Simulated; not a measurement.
LaIr₂Si₂ (ThCr2Si2-type structure)

**The experiment.** The Crystallography Open Database holds a cell as deposited of tetragonal LaIr2Si2 (space group I4/mmm), temperature not stated (1984): a, c = 4.094, 10.248 Å, 17.18 Å³/atom.

Level of theory: DFT, PBE, scalar-relativistic, no spin polarisation; plane waves to 420 eV with PAW datasets, 10×10×10 k-mesh, Gaussian smearing of 0.05 eV; PAW files: the program's generated set soft_2.

```
CELL_PARAMETERS angstrom
-2.07073 2.07073 5.18387
2.07073 -2.07073 5.18387
2.07073 2.07073 -5.18387
ATOMIC_POSITIONS crystal
La 0.00000 0.00000 0.00000
Ir 0.75000 0.25000 0.50000
Ir 0.25000 0.75000 0.50000
Si 0.37236 0.37236 0.00000
Si 0.62764 0.62764 0.00000
```

The start was a prototype's sites filled with these elements; the Crystallography Open Database holds the compound in this structure.

The cell above was scaled in volume, and shape and atoms were relaxed at each volume within its symmetry. Energies are counted from the cell above.

Cell and atoms are those of this level's equilibrium.

| V (Å³/atom) | ΔE (meV/atom) | P (GPa) |
| --- | --- | --- |
| 16.80 | 27.4 | 9.6 |
| 17.07 | 14.0 | 6.6 |
| 17.43 | 3.3 | 3.1 |
| 17.78 | 0.0 | 0.0 |
| 18.14 | 3.0 | -2.6 |
| 18.49 | 11.4 | -4.9 |
| 19.03 | 32.7 | -7.7 |
| 19.56 | 62.2 | -9.8 |

(1) What do the points give for the equilibrium volume, the bulk modulus and its pressure derivative (third-order Birch–Murnaghan)?

Answer:

(1) V0 = 17.78 Å³/atom, B0 = 142 GPa, B0′ = 6.4.

B0·V0 = 142.2 GPa × 17.78 Å³ = 15.78 eV/atom sets the scale: near the minimum ΔE ≈ ½ B0 V0 x², with x = V/V0 − 1, and a pressure of 1.4 GPa squeezes the volume by about 1 %. At the ends of the curve: x = −5.5 % predicts 23.9 meV/atom and the run gives 27.4; x = +10.0 % predicts 78.9 meV/atom and the run gives 62.2. The lopsidedness is anharmonic: atoms resist being pushed together more than being pulled apart.

**Comparison.** The computed cell (4.141, 10.368 Å, 17.78 Å³/atom) differs from the database's by +3.5 % in volume, about +1.2 % in length. PBE usually overestimates volumes by a few per cent. Spin–orbit coupling, left out, also moves the volume of such heavy elements' compounds.

Scalar-relativistic only: spin–orbit splittings of the heavy atoms' levels are missing. The cell is a metal with an odd number of electrons, and spin polarisation wasn't tried.

Wall time of the runs with 5 atoms in the input, where recorded: PBE fixed-volume relaxation (7 runs), 52 to 63 s each; PBE single point, 82 s. They ran on 4 threads of AMD EPYC (Zen 3). Launch command: `dft run input.yaml --threads 4 --pin off --max-ram 8192MiB --backend cpu --events-out ev --progress --plain --runs-dir out`. The times give a sense of scale, and aren't a controlled comparison. The hosts were shared, and the program was a development build.
